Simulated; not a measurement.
Theory: DFT PBE, scalar-relativistic, plane waves, PAW. All cells share a 420 eV cutoff and Γ-centred k meshes spaced at most about 0.3 Å⁻¹ (2π included). No spin polarisation.

All energies are static (0 K, no zero-point motion).

Compare these two cells of BaHgI4, each relaxed at this level.

A. Space group P2/m (No. 10), monoclinic, a = 7.787 Å, b = 4.724 Å, c = 8.281 Å, β = 90.9°. Ba has 6 I at 3.44–3.46 Å; Hg is surrounded by 6 I at 3.09–3.15 Å; I on its first site has 1 Hg at 3.09 Å and 2 Ba at 3.44 Å; I on its second site is surrounded by 2 Hg at 3.15 Å and 1 Ba at 3.46 Å.

B. Space group P1 (No. 1), triclinic, a = 5.048 Å, b = 7.603 Å, c = 8.953 Å, α = 90.3°, β = 101.7°, γ = 98.3°. Ba is surrounded by 6 I at 3.34–3.58 Å; around Hg lie 2 I at 2.70–2.72 Å and 1 I at 2.96 Å; I on its first site has 2 Ba at 3.34–3.35 Å; I on its second site has 1 Hg at 2.70 Å and 1 Ba at 3.57 Å; I on its third site is surrounded by 1 Hg at 2.72 Å and 1 Ba at 3.58 Å; 1 more site not described.

Problem. Which would you expect to be lower, and how large is the difference?

Solution. B is lower, by 49 meV/atom. A has space group P2/m (No. 10), 50.8 Å³/atom and a gap of 1.29 eV on its mesh; B has space group P1 (No. 1), 55.5 Å³/atom and a gap of 2.10 eV. Counting I atoms around Ba and Hg (those within 1.25 times the shortest such distance or 1.15 times the sum of covalent radii), A has Ba 6, Hg 6 and B has Ba 6, Hg 3. Origin: A, invented; B, invented, then shaken at random and relaxed again.

Weakly bound directions are ill-defined at this level, which has no dispersion term (P2/m, P1), and this can change margins and order among such cells. These runs have no spin–orbit coupling, which can matter for Hg and I. Kohn–Sham gaps at this level usually fall short of measured ones. The missing spin–orbit coupling can work the other way here. Cells relaxed within their symmetry can be saddle points.
